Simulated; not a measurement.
LuAs in the CsCl-type structure

Computed with an electronic-structure code (plane waves, PAW, 500 eV cutoff): r²SCAN, scalar-relativistic, no spin polarisation, 10×10×10 k-mesh, Gaussian smearing of 0.05 eV. The datasets are the program's generated set soft_2.

```yaml
crystal:
  lattice:
    - [3.49401, 0.00000, 0.00000]
    - [0.00000, 3.49401, 0.00000]
    - [0.00000, 0.00000, 3.49401]
  atoms:
    - { symbol: Lu, position: [0.00000, 0.00000, 0.00000] }
    - { symbol: As, position: [0.50000, 0.50000, 0.50000] }
```

This is a trial structure: such lanthanide and actinide compounds mostly take the rock-salt structure.

The cell is relaxed to zero pressure at this level.

The cell has space group Pm-3m (read at 0.01 Å). In it the stress is -0.01, -0.01, -0.01, 0.00, 0.00, 0.00 GPa and the largest force component 0.000 eV/Å. Each change below starts from this cell, without further relaxation. Stress is in GPa, positive in compression, in the order xx, yy, zz, yz, xz, xy; energies are counted from the cell above and are free energies with the smearing's entropy, which match forces and stress in a metal.

What happens when atom 2 (As) is moved by 0.20 Å along z?

The energy changes by 24.2 meV per cell, and the force on it along the shift is -0.278 eV/Å (−F/u = 1.39 eV/Å²). Stress: 2.00, 2.00, -0.98, 0.00, 0.00, 0.00.
| atom | Fx (eV/Å) | Fy | Fz |
| --- | --- | --- | --- |
| Lu1 | 0.000 | 0.000 | 0.278 |
| As2 | 0.000 | 0.000 | -0.278 |
In a harmonic crystal the energy would rise by −½F·u = ½ × 1.39 × 0.20² eV = 27.8 meV, close to the run's value; the rest is anharmonic or numerical.

What stress follows from an engineering strain of -2 % in xy, atoms carried along?

-0.01, -0.01, 0.00, 0.00, 0.00, -1.09 GPa; the energy changes by -2.9 meV per cell.
The stress changes with the wrong sign for a stable crystal (a clamped-atom constant of about -54 GPa), so the cell is unstable against this strain on this mesh; in a metal a finer mesh can change the sign.

All atoms and the cell are disturbed at random:
```xyz
2
Lattice="3.4112 -0.0001 0.0069 -0.0001 3.5014 -0.0087 0.0069 -0.0087 3.4995" Properties=species:S:1:pos:R:3 pbc="T T T"
Lu    0.1333   -0.0282   -0.0231
As    1.5758    1.7745    1.7719
```
Give the energy change, the stress and the forces.

62.5 meV per cell; stress 3.43, 3.72, 3.87, -0.10, -0.21, -0.45 GPa.
```
atom  Fx (eV/Å)      Fy      Fz
 Lu1     -0.474   0.149   0.134
 As2      0.474  -0.149  -0.134
```

Spin–orbit coupling, which matters for such heavy elements, is left out. A displaced or strained copy of the relaxed cell lay 1.5 meV/atom lower, so the structure isn't a true minimum at this level, unless the mesh, which matters in a metal, makes it so.

Cost: 4 timed runs behind this (r2SCAN single point; inputs of 2 atoms) took 17 to 85 s of wall time each, on 2 threads of Arm Neoverse V1. Launch command: `dft run input.yaml --threads 2 --pin off --max-ram 2662MiB --backend cpu --events-out ev --progress --plain --runs-dir out`. The hosts were shared, and the program was a development build.
